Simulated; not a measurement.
**Two self-consistent states of MnO, rocksalt type**

Aim: solve MnO, rocksalt type (a structure type of another compound, with these elements put in) from each of its saved states, at one geometry and mesh, and see which is lowest and how they differ.

Computed, not measured: unnamed code, DFT, PBE, with U_eff = 4.51 eV on Mn d, plane waves, PAW.

### 1 Geometry

It takes space group Fm-3m (No. 225, cubic). Conventional cell: a = 4.489 Å, b = 4.489 Å, c = 4.489 Å, α = 90.00°, β = 90.00°, γ = 90.00°. Mn (site symmetry m-3m) is surrounded by 6 O at 2.24 Å. Around O (site symmetry m-3m) lie 6 Mn at 2.24 Å.

As a file:

```
CELL_PARAMETERS angstrom
4.48873 2.24437 2.24437
2.24437 4.48873 2.24437
2.24437 2.24437 4.48873
ATOMIC_POSITIONS crystal
Mn 0.00000 0.00000 0.00000
Mn 0.50000 0.50000 0.50000
O 0.25000 0.25000 0.25000
O 0.75000 0.75000 0.75000
```

The states: A, Mn1 up, Mn2 down (collinear spin); B, Mn1 up, Mn2 up (collinear spin). Each run reads its own saved solution as saved_state.

### 2 State A: the run

input.yaml

```yaml
crystal:
  lattice:
    - [4.48873319, 2.2443666, 2.2443666]
    - [2.2443666, 4.48873319, 2.2443666]
    - [2.2443666, 2.2443666, 4.48873319]
  atoms:
    - { symbol: Mn, position: [0.0, 0.0, 0.0], spin: 5.0 }
    - { symbol: Mn, position: [0.5, 0.5, 0.5], spin: -5.0 }
    - { symbol: O, position: [0.25, 0.25, 0.25] }
    - { symbol: O, position: [0.75, 0.75, 0.75] }
kpoints:
  mp_grid: { grid: [7, 7, 7], shift: [0.5, 0.5, 0.5] }
  band_path:
    path:
      - [1.125, 1.125, 0.75]
      - [0.0, 0.0, 0.0]
      - [1.0, 1.0, 1.0]
      - [1.0, 1.25, 0.75]
      - [0.5, 1.0, 0.5]
    npoints: 13
magnetization:
  spin_polarized: true
scf:
  occupations: { method: gaussian, width: 0.0716 }
  lower_state_search: "off"
  max_iter: 200
hamiltonian:
  pseudopotentials: { kind: paw }
  xc: pbe
  hubbard:
    projectors: all-electron-ortho-atomic
    sites: [{ species: Mn, l: d, u_eff: 4.51 }]
basis:
  ecutwfc: 420
  fft_grid_basis: typed
output:
  forces: true
  stress: true
  eigenvalues: true
  bader: true
  populations: true
  elf: true
  write_potential: true
  volumetric_format: npy
  dos:
    e_range: [-12, 8]
    de: 0.05
    projected: { site_lists: { Mn: [Mn], O: [O] } }
checkpoint:
  read: saved_state
```

### 4 State B: the run

input.yaml: that of step 2 with these lines changed.

```diff
@@ -7,3 +7,3 @@
     - { symbol: Mn, position: [0.0, 0.0, 0.0], spin: 5.0 }
-    - { symbol: Mn, position: [0.5, 0.5, 0.5], spin: -5.0 }
+    - { symbol: Mn, position: [0.5, 0.5, 0.5], spin: 5.0 }
     - { symbol: O, position: [0.25, 0.25, 0.25] }
@@ -12,10 +12,2 @@
   mp_grid: { grid: [7, 7, 7], shift: [0.5, 0.5, 0.5] }
-  band_path:
-    path:
-      - [1.125, 1.125, 0.75]
-      - [0.0, 0.0, 0.0]
-      - [1.0, 1.0, 1.0]
-      - [1.0, 1.25, 0.75]
-      - [0.5, 1.0, 0.5]
-    npoints: 13
 magnetization:
```

(Steps that only read results are left out.)

Q: Predict the outcome of this session. Wanted: for each run, free energy; largest site moment; size of the net moment; gap; pressure; largest force.

As calculated:

| state | free energy (meV/atom) | largest site moment (μB) | size of the net moment (μB/cell) | gap (eV) | pressure (GPa) | largest force (eV/Å) | SCF cycles |
| --- | --- | --- | --- | --- | --- | --- | --- |
| A | 0.0 | 4.28 | 0.00 | 1.73 | 3.0 | 0.00 | 7 |
| B | 30.2 | 4.31 | 10.00 | 0.31 | 5.1 | 0.00 | 7 |

**Reading.** State A lies lowest, 30.2 meV per atom under state B. Gaps that take in a band path and gaps read on the mesh alone aren't sampled alike. At the same volume their pressures differ by 2.1 GPa. Every run converged, so convergence alone does not show that a state is the lowest.

Of two timed runs behind this (inputs of 4 atoms), the shorter needed 28 s of wall time and the longer 30 s, on one thread (processor not recorded). The program was a development build.
